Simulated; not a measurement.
input.yaml

```yaml
crystal:
  lattice:
    - [0.0, 1.5537504652, 1.5537504652]
    - [1.5537504652, 0.0, 1.5537504652]
    - [1.5537504652, 1.5537504652, 0.0]
  atoms:
    - { symbol: Be, position: [0.0, 0.0, 0.0] }
hamiltonian:
  xc: lda
  pseudopotentials:
    kind: paw_fr
    paw:
      Be: "pseudopotentials/Be.paw"
basis:
  ecutwfc: 420
  fft_grid_basis: typed
kpoints:
  mp_grid: { grid: [17, 17, 17], shift: [0, 0, 0] }
magnetization:
  noncollinear: true
  spin_orbit: true
scf:
  occupations: { method: fermi_dirac, width: 0.1 }
```

Output

```
Warning: the record states the generating functional pbe (its physics header spells it `PBE`), which answers neither for hamiltonian.xc's functional nor for the lda family's — results may be inconsistent (PPs are generated against a specific XC)
Engine: dft, x86_64-unknown-linux-gnu
Pseudopotentials: kind: paw_fr
Pseudopotential: Be, paw_fr, valence charge 2, recommended cutoff 420 eV (normal) 
Functional definition: SPW92
  exchange = slater_x
  correlation = pw_c
non-collinear run that drives no moment, with spin-orbit: no starting moment large enough to seed its density (crystal.atoms[].spin), no starting occupations that ask for one, no magnetisation constraint and no magnetic field, so the semilocal B_xc is pinned to zero
Crystal: 1 atoms, lattice volume = 7.502 Å³
Basis set: ecut = 420 eV, 137 PW (Γ)
Bands: 10, of which v1, the nominal top of the filled ones, is band 2 counted from 1 (1 counted from 0)
Symmetry: 48 space group operations + 48 with time reversal
Magnetic group: BNS 225.117 (UNI 1619), of the structure as read, at distance tolerance 2.0e-5 Å
k-points: 165 of 4913
Projection manifold: j_resolved (fully-relativistic pseudo-atomic orbitals)
Non-local potential: Be, projectors of the file, l = 0: 2, l = 1: 4, l = 2: 2
PAW form: soft (Blöchl's): semilocal exchange-correlation on the pseudo side does not see the compensation charge
PAW frozen core: Be, regenerated for the run's functional, and the local potential with it (the file was generated under x = pbe(κ = 0.804, μ = 0.2195149727645171), c = pbe(β = 0.06672455060314922))
PAW one-centre angular grid: Be, 110 points (default); XC on 64 Gauss nodes
Initial density: superposition of atomic densities (chi_scale 0.1, normalization cell)
Initial wavefunctions: pseudopotential atomic-orbital guess
Functional: x = slater, c = lda
SCF iter   1: F=—  HF=-88.151524 eV  |F-HF|=—  |Δ(HF+E_count)|=         —  Δρ=6.25e-3  dr2=8.29e-4  dr2_m=0.00e0 (ungated)  ethr=3.10e-3  |M|=0.00e0 ∫|m|=0.00e0 μB  |m|>n=0.0e0 m-floor=0.0e0 τ_xc=0.0e0  β_m=0.30  ⟨swp⟩=4.8  Hψ=5262  notcnv=0  defer=216
SCF iter   2: F=—  HF=-88.155468 eV  |F-HF|=—  |Δ(HF+E_count)|=   3.94e-3  Δρ=4.41e-3  dr2=4.10e-4  dr2_m=0.00e0 (ungated)  ethr=4.15e-5  |M|=0.00e0 ∫|m|=0.00e0 μB  |m|>n=0.0e0 m-floor=0.0e0 τ_xc=0.0e0  β_m=0.65  ⟨swp⟩=1.1  Hψ=1497  notcnv=0  defer=228
SCF iter   3: F=—  HF=-88.158964 eV  |F-HF|=—  |Δ(HF+E_count)|=   3.50e-3  Δρ=7.35e-5  dr2=1.46e-7  dr2_m=0.00e0 (ungated)  ethr=2.05e-5  |M|=0.00e0 ∫|m|=0.00e0 μB  |m|>n=0.0e0 m-floor=0.0e0 τ_xc=0.0e0  β_m=0.65  ⟨swp⟩=2.0  Hψ=826  notcnv=0  defer=228
SCF iter   4: F=—  HF=-88.158964 eV  |F-HF|=—  |Δ(HF+E_count)|=   1.46e-7  Δρ=2.57e-5  dr2=1.70e-8  dr2_m=0.00e0 (ungated)  ethr=5.00e-9  |M|=0.00e0 ∫|m|=0.00e0 μB  |m|>n=0.0e0 m-floor=0.0e0 τ_xc=0.0e0  β_m=0.82  ⟨swp⟩=1.0  Hψ=1152  notcnv=0
SCF iter   5: F=-88.158964 eV  HF=-88.158964 eV  |F-HF|=2.99e-11  |Δ(HF+E_count)|=   1.40e-8  Δρ=1.50e-6  dr2=6.65e-11  dr2_m=0.00e0 (ungated)  ethr=8.49e-10  |M|=0.00e0 ∫|m|=0.00e0 μB  |m|>n=0.0e0 m-floor=0.0e0 τ_xc=0.0e0  ⟨swp⟩=1.0  Hψ=1994  notcnv=0
SCF 1 converged in 5 iterations: F = -88.158964 eV  dr2 = 6.65e-11
SCF converged after 5 iterations
Magnetization: |M| = 0.0000 μB,  M = (+0.0000, +0.0000, +0.0000) μB
Absolute magnetization: 0.0000 μB (∫|m|)
  site 0: m = (+0.0000, +0.0000, +0.0000) μB, |m| = 0.0000 μB  (R = 0.91 Å)
Free energy (F): -88.158964 eV
Harris-Foulkes:  -88.158964 eV  (|F-HF|=2.99e-11)
Internal energy: -88.156339 eV  (E = F + TS)
E sigma→0 (E₀):  -88.157652 eV
Entropy (-TS):   -0.002625 eV (-2.625 meV/atom)
Fermi energy:    8.917184 eV
--- Per-component energies (eV) ---
  E_band       = 6.594227
  E_kinetic    = 22.107675
  E_local      = 2.667674  (includes V_loc(G=0)·N_el)
  E_nonlocal   = 4.643459
  E_hartree    = 0.021914
  E_xc         = -19.957927
  E_vxc        = -21.257723  (∫ρ·V_xc dr)
  E_paw        = -55.178440  (= ΣΔE_a)
  E_vpaw       = -1.610687  (= ΣTr[D̂ρ^β])
  E_aug_tail   = -0.000001  (compensation charges beyond the density's cutoff)
  E_ewald      = -42.490985
  E_core_change = 0.030292  (= ΣΔE_core)
  E_smearing   = -0.002625  (= −TS)
  E_closure    = 0.000000  (closes the sum)
  Σ components = -88.158964   (vs F -88.158964, Δ=0.00e0)
```

Command:

```sh
dft run input.yaml --threads 2 --pin off --max-ram 5120MiB --backend cpu --events-out ev --progress --plain --runs-dir out
```

On 2 threads of Intel(R) Xeon(R) Platinum 8559C (Emerald Rapids) (shared host) this took about 0.58 s of wall time and 0.94 s of CPU time.
